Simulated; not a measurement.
The cell is LiCl as a honeycomb monolayer; cell and atoms were relaxed with r2SCAN. The sheet's in-plane cell has a = 3.947 Å, b = 3.947 Å (γ = 120.0°), and its outermost atoms lie 0.00 Å apart along the normal. Li is surrounded by 3 Cl at 2.28 Å; Cl is surrounded by 3 Li at 2.28 Å.

```
Li Cl
1.0
     3.94739    0.00000    0.00000
    -1.97370    3.41854    0.00000
     0.00000    0.00000   24.60000
Li Cl
1 1
Direct
  0.33333 0.66667 0.33333
  0.66667 0.33333 0.33333
```
Two periodic directions, a and b.

5 runs of a plane-wave code on this cell differ in the functional (and in the settings that go with it). Levels are in eV from each run's valence top; v1 is the last filled band, c1 the first empty one.

Run A, mean stress 0.0 N/m (compression positive):
```
point     v2     v1     c1     c2
    Γ  -0.16  -0.16   7.90   8.65
    M  -0.62  -0.06   9.89  10.49
    K  -0.91   0.00  10.44  11.68
```

Run B, mean stress -0.7 N/m (compression positive):
```
point     v2     v1    c1    c2
    Γ  -0.18  -0.18  5.89  7.15
    M  -0.63  -0.06  7.64  8.12
    K  -0.88   0.00  8.09  9.57
```

Run C, mean stress 0.0 N/m (compression positive):
```
point     v2     v1    c1     c2
    Γ  -0.16  -0.16  7.44   8.23
    M  -0.60  -0.06  9.34   9.93
    K  -0.87   0.00  9.88  11.15
```

Run D, mean stress 0.0 N/m (compression positive):
```
point     v2     v1    c1     c2
    Γ  -0.17  -0.17  6.80   7.68
    M  -0.59  -0.06  8.64   9.21
    K  -0.85   0.00  9.16  10.47
```

Run E, mean stress +0.1 N/m (compression positive):
```
point     v2     v1    c1    c2
    Γ  -0.18  -0.18  5.96  6.97
    M  -0.61  -0.06  7.81  8.35
    K  -0.86   0.00  8.29  9.66
```

Problem. Match the runs to LDA, PBE, r2SCAN, r2SCANh, PBE0.

Solution. A is PBE0, B is LDA, C is r2SCANh, D is r2SCAN, E is PBE. In order of the gap: LDA 5.89, PBE 5.96, r2SCAN 6.80, r2SCANh 7.44, PBE0 7.90 eV.

The cell comes from a prototype generator: it can be a known phase or a hypothetical one. Spin polarisation is off.

The stress of a hybrid is loosely converged in these runs.

The meshes of the hybrids are coarse, so their gaps aren't converged to the digits shown.

Wall time of the runs with 2 atoms in the input: LDA single point, 3.4 s on 2 threads; PBE band structure, 4.4 s on 2 threads; r2SCAN single point, 7.7 s on 2 threads; r2SCAN relaxation, 12 s on one NVIDIA H100 GPU, with 2 threads; PBE relaxation, 13 s on one NVIDIA H100 GPU, with 2 threads; r2SCANh single point, 21 s on one NVIDIA H100 GPU, with 2 threads; PBE0 single point, 28 s on one NVIDIA H100 GPU, with 2 threads. They ran on 2 threads of AMD EPYC 7R13 (Zen 3), plus one NVIDIA H100 GPU for 4 of the runs. Each time covers all that its run computed. The hosts were shared, and the program was a development build.
